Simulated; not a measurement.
BBi as a honeycomb monolayer, relaxed with r2SCAN, was run under altered settings. All numbers are computed, without spin polarisation but where a row says otherwise.

```xyz
2
Lattice="3.8548 0.0000 0.0000 -1.9274 3.3384 0.0000 0.0000 0.0000 24.6000" Properties=species:S:1:pos:R:3 pbc="T T F"
B     0.0000    2.2256    7.9589
Bi    1.9274    1.1128    8.4411
```
Periodic in the plane only; c spans the vacuum.

The base run's other keys:
```yaml
crystal:
  periodic: [true, true, false]
kpoints:
  mp_grid: { grid: [6, 6, 1] }
hamiltonian:
  xc: hse06
scf:
  occupations: { method: fixed }
  n_extra_bands: 4
```

It takes 18 iterations with 6239 plane waves at 420 eV and 7 k points, and leaves a mean stress of -0.55 N/m. The gap over this mesh is 0.850 eV. It ran on 4 threads of Arm Neoverse N1, with other jobs on the host.

Outcomes, with energy and stress as changes against the base:
```tsv
setting	outcome	ΔF (meV/atom)	Δ mean stress (N/m)	gap on the mesh (eV)	iterations	wall time
PBE hybrid, exx coeff 0.75, omega 0.5 1/Å	converged	–	-0.7	1.022	24	96 s
PBE hybrid, exx coeff 0.4, omega 0.3 1/Å	converged	–	-0.4	0.953	19	80 s
hamiltonian.pseudopotentials: nc (cutoff then 1116 eV)	cut off	–	–	–	20	2.7 min
```
A dash marks a value that wasn't obtained or can't be compared. «Cut off» means the job's short time limit, which needn't be the setting's fault. Stress is positive in compression. The base took 73 s.

- PBE hybrid, exx coeff 0.75, omega 0.5 1/Å. That is 75 % exact exchange, screened with ω = 0.5 1/Å, against HSE06's 25 % screened at 0.208 1/Å. The mean stress moves by -0.7 N/m and the gap on the mesh by +0.171 eV (to 1.022). Totals of different functionals aren't comparable.
- PBE hybrid, exx coeff 0.4, omega 0.3 1/Å. That is 40 % exact exchange, screened with ω = 0.3 1/Å, against HSE06's 25 % screened at 0.208 1/Å. The mean stress moves by -0.4 N/m and the gap on the mesh by +0.102 eV (to 0.953). Totals of different functionals aren't comparable.
- hamiltonian.pseudopotentials: nc. It was cut off at its time limit, after 20 iterations (the base needs 18).

Spin-orbit coupling is left out; in compounds of Pb, Bi, Tl or Hg it can lower a gap by up to about 1 eV, split its edges or invert the bands.

The stress of a hybrid is loosely converged in these runs.

The meshes of the hybrids are coarse, so their gaps aren't converged to the digits shown.
